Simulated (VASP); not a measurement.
# LuP in VASP: one cell, several levels of theory

An exercise on one series of results from a longer session: the logs are not shown, and one member is left open.

The runs shown are made with VASP 6.6.1. PAW datasets, plane waves. No spin polarisation and no zero-point or thermal motion.

## Starting point

The cell comes from an earlier relaxation with r2SCAN in another program.

The symmetry is Fm-3m (No. 225, cubic); a = 5.520 Å in the conventional setting, 21.02 Å³ an atom. Near Lu stand 6 P at 2.76 Å; near P stand 6 Lu at 2.76 Å.

Coordinates:

Space group Fm-3m (No. 225). a = 5.520 Å, b = 5.520 Å, c = 5.520 Å, α = 90.00°, β = 90.00°, γ = 90.00°
```
atom  site  symmetry       x       y       z
  Lu    4a      m-3m  0.0000  0.0000  0.0000
   P    4b      m-3m  0.5000  0.0000  0.0000
```

The first run:

Contents of INCAR:

```
ENCUT = 520.000000
SIGMA = 0.020000
EDIFF = 1.00e-07
GGA = PE
PREC = Accurate
IBRION = -1
ISIF = 2
ISMEAR = -1
NBANDS = 14
NELM = 120
NSW = 0
LASPH = .TRUE.
LCHARG = .FALSE.
LWAVE = .FALSE.
LREAL = .FALSE.
```

Contents of KPOINTS:

```
KPOINTS created by Atomic Simulation Environment
0
Gamma
8 8 8
0 0 0
```

Contents of KPOINTS_OPT:

```
special points
6
Reciprocal
0.0000000000 0.0000000000 0.0000000000 1
0.5000000000 0.0000000000 0.5000000000 1
0.5000000000 0.2500000000 0.7500000000 1
0.3750000000 0.3750000000 0.7500000000 1
0.5000000000 0.5000000000 0.5000000000 1
0.6250000000 0.2500000000 0.6250000000 1
```

Contents of POSCAR:

```
Lu P
 1.0000000000000000
    -0.0000000000000000    2.7599572900502949    2.7599572900502949
     2.7599572900502949    0.0000000000000000    2.7599572900502949
     2.7599572900502949    2.7599572900502949   -0.0000000000000000
 Lu  P
   1   1
Cartesian
  0.0000000000000000  0.0000000000000000  0.0000000000000000
  2.7599572900502944  2.7599572900502944  2.7599572900502944
```

The run uses the recommended PBE PAW datasets (14 valence electrons a neutral cell).

Launch:

```sh
> mpirun -np 1 vasp_std
```

Steps of the session up to this table: PBE at this geometry; Single point with r2SCAN; PBEsol; PBE+SOC.

One of the session's tables, all rows but one given; the rest of the session is left out.

```
  level  gap (eV)  pressure (GPa)  unnamed: gap (eV)  unnamed: pressure (GPa)
    PBE     -0.99            0.71             -1.13                    0.26
 r2SCAN     -0.71            0.32             -0.88                    0.00
 PBEsol         ?               ?                 ?                       ?
PBE+SOC     -1.06            0.63             -1.19                   -0.07
```

**Question.** Estimate the row for PBEsol.

**Answer.** gap (eV): -1.09; pressure (GPa): -2.85; the unnamed code: gap (eV): -1.23; the unnamed code: pressure (GPa): -3.47. In the column «gap (eV)» it is the lowest.

A negative gap is an overlap of bands.

**Reading.** No gap over 0.02 eV opens at any of these levels. The PBE bands overlap with and without spin-orbit coupling. Leaving spin-orbit runs aside: The pressure is highest with PBE (0.7 GPa) and lowest with PBEsol (-2.8 GPa), which orders the cells that they would relax to. The two programs agree on the overlap of the bands within 0.17 eV. The two codes have different PAW datasets and cutoffs. VASP's cell holds 14 valence electrons and the unnamed code's 30.

Cost: 4 timed runs behind this (inputs of 2 atoms) took 25 s to 2.4 min of wall time each, on one MPI rank of Intel Xeon Platinum 8488C. Of these: PBEsol single point, 25 s; PBE single point, 32 s; r2SCAN single point, 1.9 min. Launch command of the longest: `mpirun -np 1 vasp_ncl`. The times give a sense of scale, and aren't a controlled comparison. The hosts were shared with other jobs.
